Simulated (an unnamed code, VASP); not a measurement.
## One calculation of AlO, two programs

File INCAR:

```
PREC     = Accurate       # precision mode
ENCUT    = 520            # plane-wave cutoff, eV
EDIFF    = 1E-7           # SCF threshold, eV
ISMEAR   = -1             # smearing method
SIGMA    = 0.05           # smearing width, eV
LREAL    = False          # projectors in reciprocal space
LASPH    = True           # aspherical terms in the spheres
NELM     = 80             # most SCF steps
ALGO     = Normal         # electronic algorithm
ISIF     = 2              # what is computed and relaxed
LWAVE    = False          # write WAVECAR
LCHARG   = False          # write CHGCAR
GGA      = PE             # functional
NBANDS   = 12             # bands
```

File KPOINTS:

```
Automatic mesh
0
Gamma
  10 10 10
```

File POSCAR:

```
AlO
1.0
    2.7691900000      0.0000000000      0.0000000000
    0.0000000000      2.7691900000      0.0000000000
    0.0000000000      0.0000000000      2.7691900000
Al O
1 1
Direct
    0.5000000000      0.5000000000      0.5000000000
    0.0000000000      0.0000000000      0.0000000000
```

Contents of input.yaml:

```yaml
crystal:
  lattice:
    - [2.76919, 0.0, 0.0]
    - [0.0, 2.76919, 0.0]
    - [0.0, 0.0, 2.76919]
  atoms:
    - { symbol: Al, position: [0.5, 0.5, 0.5] }
    - { symbol: O, position: [0.0, 0.0, 0.0] }
hamiltonian:
  xc: pbe
  pseudopotentials: { kind: paw }
kpoints:
  mp_grid: { grid: [10, 10, 10] }
scf:
  occupations: { method: fermi_dirac, width: 0.05 }
output:
  forces: true
  stress: true
  eigenvalues: true
```

Change from the starting cell: strain = 0.0.

Alike in both runs: task single point; functional PBE; k mesh 10 × 10 × 10; occupations fermi-dirac, width 0.05 eV; no spin polarisation.

```csv
,VASP,unnamed code
version,VASP 6.6.1,unnamed code
potentials or method,"VASP PAW PBE potentials, release 64 (Al, O)",unnamed-code PAW
plane-wave cutoff (eV),520,420
valence electrons in the cell,9,9
```

```tsv
	VASP	unnamed code	unnamed code less VASP
gap on the k mesh at the Fermi level (eV)	none	none	-
pressure (GPa)	-0.1	0.0	+0.15
```

A gap of «none» marks a metal or a gap that the smearing closes.

Caveats: an odd number of electrons without spin polarisation forces a metal; a magnetic or distorted state may lie lower; the pressure holds a Pulay correction of +0.6 GPa for the finite cutoff (unnamed code).

How long it took:

- unnamed code: 0.53 s of wall time on 2 threads of an Arm Neoverse V1, started by `dft run input.yaml --threads 2 --pin off --max-ram 5632MiB --backend cpu --events-out ev --progress --plain --runs-dir out`.

Each time is that of a single run on a host shared with other jobs, which can slow it. A time includes anything else that the run computed. The unnamed code was a development build.
